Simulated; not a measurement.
The elements of this relaxed trial crystal are hidden behind letters.

```
lattice vectors (Å)
   4.2453    0.0000    0.0000
   0.0562    4.2554    0.0000
   0.2136    0.2248    5.7840
fractional positions
X 0.0241 0.9760 0.9997
X 0.4441 0.5532 0.4996
Z 0.9946 0.4920 0.7734
Z 0.5106 0.0029 0.2267
Q 0.0310 0.4750 0.9827
Q 0.7223 0.8447 0.3131
Q 0.0883 0.7472 0.6947
Q 0.5505 0.2793 0.2629
Q 0.7146 0.4627 0.7420
Q 0.2536 0.9146 0.3064
Q 0.1438 0.2785 0.6822
Q 0.5226 0.9738 0.0166
```

These are results of DFT PBE, scalar-relativistic, plane waves, PAW, not measurements. The final run on the 12-atom cell used 420 eV, a Γ-centred 6×6×4 mesh, 0.02 eV smearing and no spin polarisation.

```
Space group                               : P1 (No. 1)
Conventional cell                         : a = 4.245 Å, b = 4.256 Å, c = 5.792 Å, α = 87.7°, β = 87.9°, γ = 89.2°
Volume per atom                           : 8.71 Å³
Density                                   : 0.69 g/cm³
Formation energy                          : −0.321 eV/atom
Gap on the 6×6×4 mesh of the 12-atom cell : 6.14 eV
```

Energies are uncorrected and count from the elements' standard states at the same level.

Question: X is an s-block element of period 2, Z is a p-block element of period 2 and Q is an s-block element of period 1. Which elements are they?

Answer: X = Li, Z = B, Q = H, so the formula is LiBH4. Density times volume gives a mean mass of 0.69 × 8.71/1.6605 = 3.6 u per atom, and this set has 3.6 u. Among the elements that the hints allow, noble gases aside, only these give it. Li on its first site is surrounded by 8 H at 2.06–2.25 Å and 4 B at 2.49–2.52 Å; B on its first site is surrounded by 4 H at 1.22–1.23 Å and 3 Li at 2.45–2.52 Å; around H on its first site lie 1 B at 1.23 Å, 3 H at 1.97–2.00 Å and 2 Li at 2.12–2.14 Å; 9 more sites not described.

Kohn–Sham gaps at this level usually fall short of measured ones.

Wall times with 12 atoms in the input, where recorded: PBE single point, 1.7 s; PBE cell relaxation, 8.9 s. They ran on 4 threads of Arm Neoverse V1. Launch command: `dft run input.yaml --threads 4 --pin off --max-ram 8192MiB --backend cpu --events-out ev --progress --plain --runs-dir out`. This isn't a like-for-like benchmark. The hosts were shared with other jobs. The program was a development build.
